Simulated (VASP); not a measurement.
## VASP 6.6.1 run: MgF$_{2}$

INCAR

```
LWAVE = .FALSE.
LREAL = .FALSE.
TIME = 0.2
ISMEAR = 0
NBANDS = 15
GGA = PS
ENCUT = 250
EDIFF = 1E-7
PREC = Accurate
LCHARG = .FALSE.
LASPH = .TRUE.
ISIF = 2
NSW = 0
NELM = 120
IBRION = -1
ALGO = Damped
SIGMA = 0.01
```

KPOINTS

```
KPOINTS created by Atomic Simulation Environment
0
Gamma
10 10 10
0 0 0
```

POSCAR

```
Mg F
 1.0000000000000000
    -0.0000000000000000    2.4613375093238576    2.4613375093238576
     2.4613375093238576    0.0000000000000000    2.4613375093238576
     2.4613375093238576    2.4613375093238576    0.0000000000000000
 Mg  F
   1   2
Cartesian
 -0.0000000000000000  0.0000000000000000  0.0000000000000000
  1.2306687546619288  1.2306687546619288  1.2306687546619288
  3.6920062639857858  3.6920062639857858  3.6920062639857858
```

The recommended PBE PAW datasets give the neutral cell 16 valence electrons.

Command

```
mpirun -np 1 vasp_std
```

OSZICAR

```
N       E                     dE             d eps       ncg     rms           ort
DAV:   1     0.407967050765E+02    0.40797E+02   -0.62929E+03   705   0.585E+02
DAV:   2    -0.153890402245E+02   -0.56186E+02   -0.53974E+02   705   0.185E+02
DAV:   3    -0.171261027242E+02   -0.17371E+01   -0.17257E+01   705   0.312E+01
DAV:   4    -0.171732321558E+02   -0.47129E-01   -0.47061E-01   705   0.499E+00
DAV:   5    -0.171746149679E+02   -0.13828E-02   -0.13821E-02   705   0.800E-01
SDA:   6    -0.165133647169E+02    0.66125E+00   -0.27327E-01   705   0.137E+00   0.000E+00
DMP:   7    -0.165366758866E+02   -0.23311E-01   -0.23942E-01   705   0.697E-01   0.963E-01
DMP:   8    -0.165551715887E+02   -0.18496E-01   -0.12138E-01   705   0.270E-01   0.649E-01
DMP:   9    -0.165641015962E+02   -0.89300E-02   -0.57284E-02   705   0.139E-01   0.283E-01
DMP:  10    -0.165684630313E+02   -0.43614E-02   -0.32847E-02   705   0.873E-02   0.148E-01
...
DMP:  18    -0.165729385005E+02   -0.10738E-04   -0.98413E-05   705   0.351E-04   0.271E-04
DMP:  19    -0.165729460177E+02   -0.75172E-05   -0.76479E-05   705   0.245E-04   0.264E-04
DMP:  20    -0.165729521955E+02   -0.61778E-05   -0.50136E-05   705   0.129E-04   0.234E-04
DMP:  21    -0.165729561007E+02   -0.39052E-05   -0.24639E-05   705   0.522E-05   0.137E-04
DMP:  22    -0.165729579192E+02   -0.18185E-05   -0.10283E-05   705   0.220E-05   0.566E-05
DMP:  23    -0.165729586590E+02   -0.73982E-06   -0.48912E-06   705   0.129E-05   0.223E-05
DMP:  24    -0.165729590129E+02   -0.35391E-06   -0.27317E-06   705   0.740E-06   0.120E-05
DMP:  25    -0.165729591986E+02   -0.18568E-06   -0.13019E-06   705   0.309E-06   0.658E-06
DMP:  26    -0.165729592710E+02   -0.72343E-07   -0.43560E-07   705   0.100E-06   0.227E-06
   1 F= -.16572959E+02 E0= -.16572959E+02  d E =-.160422E-30
```

Standard output (part)

```
POSCAR found type information on POSCAR MgF
 POSCAR found :  2 types and       3 ions
 LDA part: xc-table for (Slater+PW92), standard interpolation
 POSCAR, INCAR and KPOINTS ok, starting setup
 WAVECAR not read
 entering main loop
 final diagonalization occupied
```

From OUTCAR

```
k-points           NKPTS =     47   k-points in BZ     NKDIM =     47   number of bands    NBANDS=     15

   NELECT =      16.0000    total number of electrons

   dimension x,y,z NGX =    18 NGY =   18 NGZ =   18
   dimension x,y,z NGXF=    36 NGYF=   36 NGZF=   36

  energy-cutoff  :      250.00
  volume of cell :       29.82
      direct lattice vectors                 reciprocal lattice vectors
     0.000000000  2.461337509  2.461337509    -0.203141584  0.203141584  0.203141584
     2.461337509  0.000000000  2.461337509     0.203141584 -0.203141584  0.203141584
     2.461337509  2.461337509  0.000000000     0.203141584  0.203141584 -0.203141584

 k-points in reciprocal lattice and weights: KPOINTS created by Atomic Simulation Env
   0.00000000  0.00000000  0.00000000       0.001
   0.10000000  0.00000000  0.00000000       0.008
   0.20000000  0.00000000  0.00000000       0.008
   0.30000000  0.00000000  0.00000000       0.008
   0.40000000  0.00000000  0.00000000       0.008
   0.50000000  0.00000000  0.00000000       0.004
   0.10000000  0.10000000  0.00000000       0.006
   0.20000000  0.10000000  0.00000000       0.024
   ...

 E-fermi :  -0.0786

 k-point     1 :       0.0000    0.0000    0.0000
  band No.  band energies     occupation
      1     -21.9678      2.00000
      2     -20.0353      2.00000
      3      -3.0875      2.00000
      4      -3.0874      2.00000
      5      -3.0874      2.00000
      6      -1.1438      2.00000
      7      -1.1437      2.00000
      8      -1.1437      2.00000
      9       6.2678      0.00000
     10      15.0074      0.00000
     11      15.0074      0.00000
     12      15.0074      0.00000
     13      18.5552      0.00000
     14      18.5552      0.00000
     15      21.7579      0.00000

 k-point     2 :       0.1000    0.0000    0.0000
  band No.  band energies     occupation
      1     -21.8205      2.00000
      2     -20.0738      2.00000
      3      -3.0795      2.00000
      4      -3.0505      2.00000
      5      -3.0504      2.00000
      6      -1.1108      2.00000
      7      -0.9886      2.00000
      8      -0.9886      2.00000
      9       6.6973      0.00000
     10      14.6780      0.00000
     11      15.1810      0.00000
     12      15.1810      0.00000
     13      18.6079      0.00000
     14      18.6079      0.00000
     15      22.3508      0.00000

 k-point     3 :       0.2000    0.0000    0.0000
  band No.  band energies     occupation
      1     -21.7024      2.00000
      2     -20.2240      2.00000
      3      -3.2226      2.00000
      4      -2.9445      2.00000
      5      -2.9445      2.00000
      6      -1.7005      2.00000
      7      -1.2398      2.00000
      8      -1.2397      2.00000
      9       7.6343      0.00000
     10      13.9869      0.00000
     11      15.6763      0.00000
     12      15.6763      0.00000
     13      18.7011      0.00000
     14      18.7011      0.00000
     15      23.1408      0.00000

 ...

  Total      -34.4424991    -34.4424991    -34.4424991      0.0000000      0.0000000      0.0000000
  in kB    -1850.3834372  -1850.3834372  -1850.3834372      0.0000000      0.0000000      0.0000000
  external PRESSURE =   -1850.3834372 kB  Pullay stress =       0.0000000 kB

 POSITION                                       TOTAL-FORCE (eV/Angst)
 -----------------------------------------------------------------------------------
      0.00000      0.00000      0.00000        -0.000000     -0.000000      0.000000
      1.23067      1.23067      1.23067        -0.000000      0.000000     -0.000000
      3.69201      3.69201      3.69201         0.000000     -0.000000      0.000000
 -----------------------------------------------------------------------------------
    total drift:                                0.000000      0.000000      0.000000

  FREE ENERGIE OF THE ION-ELECTRON SYSTEM (eV)
  ---------------------------------------------------
  free  energy   TOTEN  =       -16.5729592710 eV

  energy  without entropy=      -16.5729592710  energy(sigma->0) =      -16.57295927
```

It converged. Results: gap between bands v and c on the k mesh 6.42 eV; least direct gap on the k mesh 7.41 eV; pressure -185.0 GPa. Band v is the last that the valence electrons fill when counted band by band, and c is the next.

These settings aren't sound, so the numbers aren't properties of the crystal.

On sound settings PBEsol gives a gap of 6.28 eV on its mesh and a pressure of 0.1 GPa for the intended cell.

The run took about 11 s on one core of a shared host (Intel Xeon Platinum 8488C) and held 0.12 GiB at most.
